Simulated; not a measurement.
Structure: Ga4Bi3Sb as one 8-atom ordering (P-43m) on the zincblende lattice, at its r2SCAN minimum. The symmetry is P-43m (No. 215, cubic); a = 6.300 Å in the conventional setting, 31.26 Å³ an atom. Around Sb lie 4 Ga at 2.69 Å; around Ga lie 1 Sb at 2.69 Å and 3 Bi at 2.74 Å; around Bi lie 4 Ga at 2.74 Å.

The questions ask for values computed with a plane-wave code on this geometry. No magnetic order and no zero-point or thermal motion; the cell was built from a prototype and may be hypothetical.

Given (4×4×4 mesh): With PBE the bands overlap by 0.30 eV (counted from 1, band 56 peaks at Γ and band 57 bottoms out at R): no gap.

Question: How does the gap change from PBE to PBE+SOC (4×4×4)?

Answer: With PBE+SOC the bands overlap by 0.76 eV (counted from 1, band 112 peaks at Γ and band 113 bottoms out at R): no gap.

Question: Estimate the gap with r2SCAN on 4×4×4.

Answer: r2SCAN gives no gap: the lowest nominally empty band dips 0.08 eV below the top of the last filled one (its bottom at R, the top at Γ), so the cell is a metal or semimetal at this level.

Question: What do these levels agree on?

Answer: No level opens a gap, but no hybrid is among them, and semilocal functionals can close a real gap.

Only the levels marked +SOC include spin-orbit coupling.

Cost: 5 timed runs behind this (inputs of 8 atoms) took 6.1 to 50 s of wall time each (median 22 s), on 2 threads of AMD EPYC 7R13 (Zen 3), plus one NVIDIA H100 GPU for one of the runs. For example: r2SCAN single point, 13 s on 2 threads; r2SCAN relaxation, 50 s on 2 threads. The times give a sense of scale, and aren't a controlled comparison. The hosts were shared, and the program was a development build.
